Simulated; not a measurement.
# TiAs: the change of pressure with volume per atom

All results are calculated. Periodic Kohn-Sham DFT of a crystal at fixed atoms; pressure and stress are positive in compression; the energy is the free energy less that of spherical unpolarised free atoms; site moments are those in the method's own spheres, positive along +z.

Cell of the first row (space group F-43m, No. 216):
```
cell vectors (Å)
   0.0000     2.8325     2.8325
   2.8325     0.0000     2.8325
   2.8325     2.8325     0.0000
atoms (fractions of the cell vectors)
Ti  0.00000  0.00000  0.00000
As  0.25000  0.25000  0.25000
```

Settings of every row: method frozen-core PAW; functional PBE; relativity scalar; k mesh 12x12x12; filling fermi-dirac; smearing width 0.03 eV; wave cutoff 420 eV; paw set soft_2.

Atom start moment: 0 on all atoms.

Limits: the cell comes from a prototype or a list of computed structures and needn't be the stable phase.

| row | volume per atom (Å³) | pressure (GPa) |
| --- | --- | --- |
| 1 | 22.724 | 4.203 |
| 2 | 23.322 | ? |
| 3 | 23.92 | -0.008 |
| 4 | 24.518 | -1.745 |
| 5 | 25.116 | -3.274 |

Question: what pressure should row 2 give?

Worked fit of pressure. Take u = (V_r/V)^(2/3) − 1 with V_r = 24.219 Å³ an atom, which is twice the finite (Eulerian) strain; such expansions in the strain, on which the Birch-Murnaghan equation of state is built, carry the rest volume and the bulk modulus. The shown rows have u = 0.04339, 0.00832, -0.00815, -0.02395. Least squares give pressure = −0.9047 + 105.591 × u + 279.32 × u² GPa; a straight line predicts inner rows, each left out in turn, worse (root mean square 0.19 against 0.0034 GPa). The rows lie off it by 0.000, -0.001, 0.002, -0.001. The pressure vanishes at u = 0.0084, or V = 23.92 Å³ an atom, and there the bulk modulus at fixed shape and fractions is B = −V dP/dV = (2/3)(1 + u) dP/du = 74.1 GPa. The withheld row has u = 0.02548, so the fit gives −0.9047 + 105.591 × (0.02548) + 279.32 × (0.02548)² = 1.967 GPa.

The calculation gave 1.964 GPa. The fit lies 0.003 GPa (0.04 % of the column's range) above it; its largest miss of a shown row is 0.002 GPa.

Timing: 5 timed runs behind this (inputs of 2 atoms) needed 5.7 to 28 s of wall time each (median 5.9 s), on one thread (processor not recorded). The program was a development build.
